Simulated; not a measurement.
# Si2Mo: the cost of one run

Computed with an electronic-structure code (DFT PBE, scalar-relativistic, plane waves, PAW, and further levels as typed in the inputs, unless a step's input says otherwise).

### Step 1. The starting structure

Symmetry: I4/mmm, No. 139, tetragonal system. The conventional cell has a = 3.205 Å, b = 3.205 Å, c = 7.845 Å, α = 90.00°, β = 90.00°, γ = 90.00°. Mo (site symmetry 4/mmm) is surrounded by 10 Si at 2.61 to 2.63 Å. Si (site symmetry 4mm) is surrounded by 5 Si at 2.59 to 2.63 Å and 5 Mo at 2.61 to 2.63 Å.

As a file:

```cif
data_structure
_symmetry_space_group_name_H-M 'I4/mmm'
_symmetry_Int_Tables_number 139
_cell_length_a 3.2052
_cell_length_b 3.2052
_cell_length_c 7.8446
_cell_angle_alpha 90.000
_cell_angle_beta 90.000
_cell_angle_gamma 90.000
_cell_volume 80.59
loop_
_atom_site_label
_atom_site_type_symbol
_atom_site_symmetry_multiplicity
_atom_site_Wyckoff_symbol
_atom_site_fract_x
_atom_site_fract_y
_atom_site_fract_z
_atom_site_occupancy
Mo1 Mo 2 a 0.00000 0.00000 0.00000 1
Si1 Si 4 e 0.00000 0.00000 0.33497 1
```

### Step 2. Relaxing cell and atoms: Si2Mo, no spin

The input, input.yaml:

```yaml
crystal:
  lattice:
    - [-1.602595, 1.602595, 3.922305]
    - [1.602595, -1.602595, 3.922305]
    - [1.602595, 1.602595, -3.922305]
  atoms:
    - { symbol: Mo, position: [0.0, 0.0, 0.0] }
    - { symbol: Si, position: [0.33497, 0.33497, 0.0] }
    - { symbol: Si, position: [0.66503, 0.66503, 0.0] }
scf:
  occupations: { method: gaussian, width: 0.05 }
output:
  forces: true
  stress: true
hamiltonian:
  xc: pbe
kpoints:
  mp_grid: { grid: [18, 18, 18] }
relax:
  f_tol: 0.003
  cell: { stress_tol: 0.03 }
```

Command:

```sh
> dft run input.yaml --threads 4 --pin off --max-ram 14336MiB --backend cpu --events-out ev --progress --plain --runs-dir out
```

Q: Estimate wall time and peak memory on 4 threads of Intel Xeon 6975P-C (Granite Rapids), shared host.

About 9.4 s, with a peak of 0.63 GiB.
